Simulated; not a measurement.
# Cu27H4C4S slab: levels of theory, part 2 of 2

Aim: for Cu27H4C4S slab, compare levels of theory; the runs are relaxing the atoms and single point.

DFT PBE+D3(BJ), scalar-relativistic, plane waves, PAW, and further levels as typed in the inputs. Earlier steps stand in the parts before.

## (4) Single point: r2SCAN+rVV10

It takes the final geometry of step 2.

Input file input.yaml:

```yaml
crystal:
  lattice:
    - [7.668573042, 0.0, 0.0]
    - [3.834286521, 6.6411790651, 0.0]
    - [0.0, 0.0, 22.1742424462]
  atoms:
    - { symbol: Cu, position: [0.1111111111, 0.1111111111, 0.4058763235] }
    - { symbol: Cu, position: [0.4444444444, 0.1111111111, 0.4058763235] }
    - { symbol: Cu, position: [0.7777777778, 0.1111111111, 0.4058763235] }
    - { symbol: Cu, position: [0.1111111111, 0.4444444444, 0.4058763235] }
    - { symbol: Cu, position: [0.4444444444, 0.4444444444, 0.4058763235] }
    - { symbol: Cu, position: [0.7777777778, 0.4444444444, 0.4058763235] }
    - { symbol: Cu, position: [0.1111111111, 0.7777777778, 0.4058763235] }
    - { symbol: Cu, position: [0.4444444444, 0.7777777778, 0.4058763235] }
    - { symbol: Cu, position: [0.7777777778, 0.7777777778, 0.4058763235] }
    - { symbol: Cu, position: [-0.1095744293, 0.2217720132, 0.4974152747] }
    - { symbol: Cu, position: [0.2232078395, 0.2222287088, 0.4980317595] }
    - { symbol: Cu, position: [0.5551434398, 0.2220404135, 0.4973907828] }
    - { symbol: Cu, position: [-0.1107379342, 0.555498494, 0.4978136448] }
    - { symbol: Cu, position: [0.2230016956, 0.5550989357, 0.4979500319] }
    - { symbol: Cu, position: [0.5554430956, 0.5566740847, 0.4972822243] }
    - { symbol: Cu, position: [-0.1104959505, 0.8890101773, 0.4976921487] }
    - { symbol: Cu, position: [0.2225326113, 0.889699004, 0.4976171862] }
    - { symbol: Cu, position: [0.5556340306, 0.8888366914, 0.497666323] }
    - { symbol: Cu, position: [0.0010485272, 6.8926e-06, 0.5895820432] }
    - { symbol: Cu, position: [0.3342914409, 0.0001692267, 0.589928146] }
    - { symbol: Cu, position: [0.668021304, -0.0016578943, 0.5890134849] }
    - { symbol: Cu, position: [0.0016005982, 0.3335757197, 0.5895432722] }
    - { symbol: Cu, position: [0.3343723938, 0.3336071185, 0.590558583] }
    - { symbol: Cu, position: [0.6673337667, 0.3337639782, 0.5869338951] }
    - { symbol: Cu, position: [0.0009115853, 0.6668222706, 0.5899928953] }
    - { symbol: Cu, position: [0.3327707753, 0.6687459182, 0.5890199782] }
    - { symbol: Cu, position: [0.6675264272, 0.6671671371, 0.5895800384] }
    - { symbol: S, position: [0.5, 0.3333333333, 0.7207063737] }
    - { symbol: C, position: [0.5644584353, 0.5186079645, 0.7240473634] }
    - { symbol: C, position: [0.7484617531, 0.145147734, 0.724607374] }
    - { symbol: C, position: [0.7699404012, 0.4375746324, 0.7277814147] }
    - { symbol: C, position: [0.8756210132, 0.2230658964, 0.7280809265] }
    - { symbol: H, position: [0.4478959619, 0.6759338797, 0.7220738546] }
    - { symbol: H, position: [0.7865982883, -0.0114689309, 0.7230584441] }
    - { symbol: H, position: [0.8425974086, 0.5282850092, 0.7295027758] }
    - { symbol: H, position: [1.038763992, 0.1301582863, 0.7300400127] }
scf:
  occupations: { method: gaussian, width: 0.1 }
output:
  forces: true
hamiltonian:
  xc: r2scan
  dispersion: rvv10
kpoints:
  mp_grid: { grid: [4, 4, 1] }
efield:
  axis: 3
  dipole_correction: true
```

On the command line:

```
$ dft run input.yaml --threads 8 --pin off --max-ram 16384MiB --backend cpu --events-out ev --progress --plain --runs-dir out
```

The program printed, cut to the lines that bear on the results:

```text
[...]
SCF converged after 15 iterations
Free energy (F): -180977.798753 eV
[...]
E sigma→0 (E₀):  -180977.728306 eV
Entropy (-TS):   -0.140894 eV (-3.914 meV/atom)
Fermi energy:    2.225900 eV
Dipole field:    D = 0.040884 V/Å  (p = 0.255156 e·Å, saw-weighted, corrected)
Work function:   Φ+ = 3.9423 eV   Φ− = 4.8489 eV
Levels:          The Fermi level and band energies are counted from a zero that moves with the ramp; work functions are not
[...]
--- Forces (eV/Å), atoms counted from 1 ---
  atom   1  Cu     0.01141195     0.00017248     0.17499149
  atom   2  Cu    -0.00712694     0.00102346     0.16644050
  atom   3  Cu     0.00403843    -0.02072411     0.15961559
  atom   4  Cu    -0.00325849     0.00069024     0.18785624
  atom   5  Cu    -0.01711363     0.00756895     0.16150870
  atom   6  Cu     0.02573258     0.01458721     0.15598255
  atom   7  Cu     0.00118834    -0.00110815     0.17648896
  atom   8  Cu     0.00154501     0.00691910     0.15439036
[...]
```

Wall time 3.3 min (8 threads of Intel Xeon Platinum 8488C (Sapphire Rapids), shared host); peak memory 12 GiB.

## (5) Single point: r2SCAN

It takes the final geometry of step 2.

Changes to input.yaml since step 4:

```diff
@@ -48,3 +48,2 @@
   xc: r2scan
-  dispersion: rvv10
 kpoints:
```

On the command line:

```
$ dft run input.yaml --threads 8 --pin off --max-ram 16384MiB --backend cpu --events-out ev --progress --plain --runs-dir out
```

The program printed, cut to the lines that bear on the results:

```text
Warning: RAYON_NUM_THREADS=8 ignored (pool sized by the plan → 8); use --threads N
[...]
[... 1 set-up line as earlier in the session ...]
Pseudopotential: Cu, paw, valence charge 19, recommended cutoff 500 eV (meta_gga), Cu.paw
Pseudopotential: S, paw, valence charge 6, recommended cutoff 500 eV (meta_gga), S.paw
Pseudopotential: C, paw, valence charge 4, recommended cutoff 500 eV (meta_gga), C.paw
Pseudopotential: H, paw, valence charge 1, recommended cutoff 500 eV (meta_gga), H.paw
Functional definition: r2SCAN
[...]
Crystal: 36 atoms, lattice volume = 1129.298 Å³
Basis set: ecut = 500 eV, 28485 PW (Γ), exchange–correlation on 240×240×648 points (64 copies of the dense FFT grid, shifted against one another)
Bands: 306, of which v1, the nominal top of the filled ones, is band 270 counted from 1 (269 counted from 0)
[... 1 set-up line as earlier in the session ...]
[...]
SCF converged after 16 iterations
Free energy (F): -181008.960455 eV
[...]
E sigma→0 (E₀):  -181008.890279 eV
Entropy (-TS):   -0.140352 eV (-3.899 meV/atom)
Fermi energy:    2.267044 eV
Dipole field:    D = 0.039696 V/Å  (p = 0.247740 e·Å, saw-weighted, corrected)
Work function:   Φ+ = 3.8993 eV   Φ− = 4.7795 eV
Levels:          The Fermi level and band energies are counted from a zero that moves with the ramp; work functions are not
[...]
--- Forces (eV/Å), atoms counted from 1 ---
  atom   1  Cu     0.01172627     0.00002148     0.12450826
  atom   2  Cu    -0.00750405     0.00076337     0.11634801
  atom   3  Cu     0.00410514    -0.02080898     0.10917946
  atom   4  Cu    -0.00314768     0.00072896     0.13788806
  atom   5  Cu    -0.01732150     0.00766199     0.11106507
  atom   6  Cu     0.02583181     0.01453717     0.10550961
  atom   7  Cu     0.00110232    -0.00123389     0.12645605
  atom   8  Cu     0.00163531     0.00734800     0.10405827
[...]
```

Run time: 2.4 min. Hardware: 8 threads of Intel Xeon Platinum 8488C (Sapphire Rapids), shared host; peak memory 11 GiB.

## (6) Single point: PBE+D4

It takes the final geometry of step 2.

Changes to input.yaml since step 5:

```diff
@@ -47,3 +47,4 @@
 hamiltonian:
-  xc: r2scan
+  xc: pbe
+  dispersion: d4
 kpoints:
```

On the command line:

```
$ dft run input.yaml --threads 8 --pin off --max-ram 16384MiB --backend cpu --events-out ev --progress --plain --runs-dir out
```

The program printed, cut to the lines that bear on the results:

```text
Warning: RAYON_NUM_THREADS=8 ignored (pool sized by the plan → 8); use --threads N
[...]
[... 6 set-up lines as earlier in the session ...]
[...]
Crystal: 36 atoms, lattice volume = 1129.298 Å³
Basis set: ecut = 420 eV, 22005 PW (Γ), exchange–correlation on 108×108×300 points (8 copies of the dense FFT grid, shifted against one another)
Bands: 306, of which v1, the nominal top of the filled ones, is band 270 counted from 1 (269 counted from 0)
[... 2 set-up lines as earlier in the session ...]
[...]
SCF converged after 15 iterations
Free energy (F): -180851.766127 eV
[...]
E sigma→0 (E₀):  -180851.693428 eV
Entropy (-TS):   -0.145397 eV (-4.039 meV/atom)
Fermi energy:    2.332409 eV
Dipole field:    D = 0.036810 V/Å  (p = 0.229728 e·Å, saw-weighted, corrected)
Work function:   Φ+ = 3.9250 eV   Φ− = 4.7413 eV
Levels:          The Fermi level and band energies are counted from a zero that moves with the ramp; work functions are not
[...]
--- Forces (eV/Å), atoms counted from 1 ---
  atom   1  Cu     0.01341612     0.00159339     0.01884729
  atom   2  Cu    -0.00771478     0.00049346     0.01184226
  atom   3  Cu     0.00385911    -0.01937944     0.00732968
  atom   4  Cu    -0.00256827     0.00159082     0.03632327
  atom   5  Cu    -0.01695162     0.00760118     0.00877205
  atom   6  Cu     0.02592740     0.01372279     0.00330878
  atom   7  Cu     0.00041621    -0.00287168     0.02468522
  atom   8  Cu     0.00198404     0.00793254    -0.00175637
[...]
```

Wall time 62 s (8 threads of Intel Xeon Platinum 8488C (Sapphire Rapids), shared host); peak memory 10 GiB.

## (7) Summary of results

The summary covers parts 1 to 2.

```
step         level  energy (eV)  gap on the mesh (eV)     time
   2    PBE+D3(BJ)  -180851.302                  0.00   15 min
   3           PBE  -180839.733                   n/a     58 s
   4  r2SCAN+rVV10  -180977.728                   n/a  3.3 min
   5        r2SCAN  -181008.890                   n/a  2.4 min
   6        PBE+D4  -180851.693                   n/a     62 s
```

Totals of different systems or levels have different zeros; only balanced differences at one level mean anything.

**Reading.** The final runs have no spin polarisation, so no magnetic state was tried and one may lie lower.
